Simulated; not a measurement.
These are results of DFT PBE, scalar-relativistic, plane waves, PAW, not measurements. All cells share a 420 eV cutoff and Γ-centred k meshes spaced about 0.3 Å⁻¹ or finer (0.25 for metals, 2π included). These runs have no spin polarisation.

All energies are static (0 K, no zero-point motion).

Compare these two cells of HfTi2S5, each relaxed at this level.

A.

```yaml
crystal:
  lattice:
    - [3.55168, 0.00000, 0.00000]
    - [-1.77584, 3.07585, 0.00000]
    - [0.00000, 0.00000, 16.24823]
  atoms:
    - { symbol: Hf, position: [0.00000, 0.00000, 0.50000] }
    - { symbol: Ti, position: [0.33333, 0.66667, 0.08854] }
    - { symbol: Ti, position: [0.66667, 0.33333, 0.91146] }
    - { symbol: S, position: [0.33333, 0.66667, 0.40823] }
    - { symbol: S, position: [0.66667, 0.33333, 0.59177] }
    - { symbol: S, position: [0.66667, 0.33333, 0.17016] }
    - { symbol: S, position: [0.33333, 0.66667, 0.82985] }
    - { symbol: S, position: [0.00000, 0.00000, 0.00000] }
```

B.

```yaml
crystal:
  lattice:
    - [3.52499, 0.00000, 0.00000]
    - [-1.76250, 3.05274, 0.00000]
    - [0.00000, 0.00000, 16.02120]
  atoms:
    - { symbol: Hf, position: [0.00000, 0.00000, 0.90867] }
    - { symbol: Ti, position: [0.33333, 0.66667, 0.49802] }
    - { symbol: Ti, position: [0.66667, 0.33333, 0.09541] }
    - { symbol: S, position: [0.66667, 0.33333, 0.41241] }
    - { symbol: S, position: [0.00000, 0.00000, 0.58403] }
    - { symbol: S, position: [0.00000, 0.00000, 0.17888] }
    - { symbol: S, position: [0.66667, 0.33333, 0.81611] }
    - { symbol: S, position: [0.33333, 0.66667, 0.00646] }
```

Problem. Which arrangement of the elements on these sites is preferred, and by what margin?

Solution. A is lower, by 64 meV/atom. The two share one framework of sites and differ in which element sits where. A has space group P-3m1 (No. 164), 22.2 Å³/atom and no gap on its mesh; B has space group P3m1 (No. 156), 21.6 Å³/atom and no gap. Counting S atoms around Hf and Ti (those within 1.25 times the shortest such distance or 1.15 times the sum of covalent radii), A and B both have Hf 6, Ti 6. Both come from trial cells of a structure search.

Weakly bound directions are ill-defined at this level, which has no dispersion term (P-3m1, P3m1), and this can change margins and order among such cells. Spin–orbit coupling, which can matter for Hf, is left out. Trial moments fell under 0.15 μB along the way in P-3m1 and P3m1; another start might hold them. A has imaginary phonons (to 80i cm⁻¹), so it is a saddle point at this level. A kick in its own cell came back all the same. With atoms moved at random, B came back.

Wall-clock times, where recorded: PBE cell relaxation (4 runs, 8 atoms), 32 s to 3 min each on one thread; PBE phonon run, 8.9 min on 3 threads. They ran on Intel Xeon Platinum 8488C (Sapphire Rapids). Launch command of the longest: `dft run input.yaml --threads 3 --pin off --max-ram 7680MiB --backend cpu --events-out ev --progress --plain --runs-dir out`. Each time covers all that its run computed. The hosts were shared, and the program was a development build.
